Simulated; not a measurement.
All numbers below come from an electronic-structure code, DFT PBE, scalar-relativistic, plane waves, PAW, and for the lanthanide a 4f-in-core norm-conserving potential. Cutoff 690 eV, Γ-centred meshes of about 0.25 Å⁻¹ or finer for metals and 0.3 Å⁻¹ for insulators (2π included), Gaussian smearing. No spin polarisation.

Temperature and zero-point effects are left out.

Two relaxed structures of TbGa2O3:

A.

```yaml
crystal:
  lattice:
    - [5.58137, -2.31677, 0.00000]
    - [5.58137, 2.31677, 0.00000]
    - [-0.04330, 0.00000, 3.54647]
  atoms:
    - { symbol: Tb, position: [0.00000, 0.00000, 0.00000] }
    - { symbol: Ga, position: [0.65676, 0.65676, 0.50505] }
    - { symbol: Ga, position: [0.34324, 0.34324, 0.49495] }
    - { symbol: O, position: [0.86499, 0.86499, 0.49523] }
    - { symbol: O, position: [0.50000, 0.50000, 0.00000] }
    - { symbol: O, position: [0.13500, 0.13500, 0.50477] }
```

B.

```yaml
crystal:
  lattice:
    - [3.98070, 0.00000, 0.00000]
    - [-1.99035, 3.44738, 0.00000]
    - [0.00000, 0.00000, 6.43929]
  atoms:
    - { symbol: Tb, position: [0.00000, 0.00000, 0.00000] }
    - { symbol: Ga, position: [0.66667, 0.33333, 0.41624] }
    - { symbol: Ga, position: [0.33333, 0.66667, 0.58376] }
    - { symbol: O, position: [0.66667, 0.33333, 0.12354] }
    - { symbol: O, position: [0.33333, 0.66667, 0.87646] }
    - { symbol: O, position: [0.00000, 0.00000, 0.50000] }
```

**Question.** Which is lower in energy, and by how much?

**Answer.** A is lower, by 16 meV/atom. A has space group C2/m (No. 12), 15.3 Å³/atom and no gap on its mesh; B has space group P-3m1 (No. 164), 14.7 Å³/atom and no gap. Counting O atoms around Ga and Tb (those within 1.25 times the shortest such distance or 1.15 times the sum of covalent radii, 1.27 where that leaves under three; a plus sign parts nearer from farther groups; the shortest distance is added where it exceeds 1.18 times the sum of covalent radii), A has Tb 6, Ga 5 from 2.3 Å and B has Tb 6, Ga 1+3. The lower one is the more open, so pressure narrows the difference. Both come from trial cells of a structure search, whose lowest cell (P4/mmm, 14.3 Å³/atom) lies 88 meV/atom below the lower of the two.

For metals, differences of a few meV/atom aren't resolved. In C2/m, P-3m1 an odd number of valence electrons (the lanthanide is held trivalent, its 4f shell in the core) allows no gap without spin; another valence of the lanthanide, a larger cell or a magnetic state could open one. Cells relaxed within their symmetry can be saddle points. Some structure types and database cells were kept out of the candidates from the start, so a known form may be missing.

The lanthanide is trivalent by construction, without f bands, f moments or other valences.

Time and hardware: 3 of the runs behind this (PBE cell relaxation; inputs of 6 atoms) took 58 s to 4.9 min of wall time each, on one thread of Intel Xeon 6975P-C (Granite Rapids). Launch command: `dft run input.yaml --threads 1 --pin off --max-ram 2816MiB --backend cpu --events-out ev --progress --plain --runs-dir out`. The hosts were shared, so the times are rough. The program was a development build.
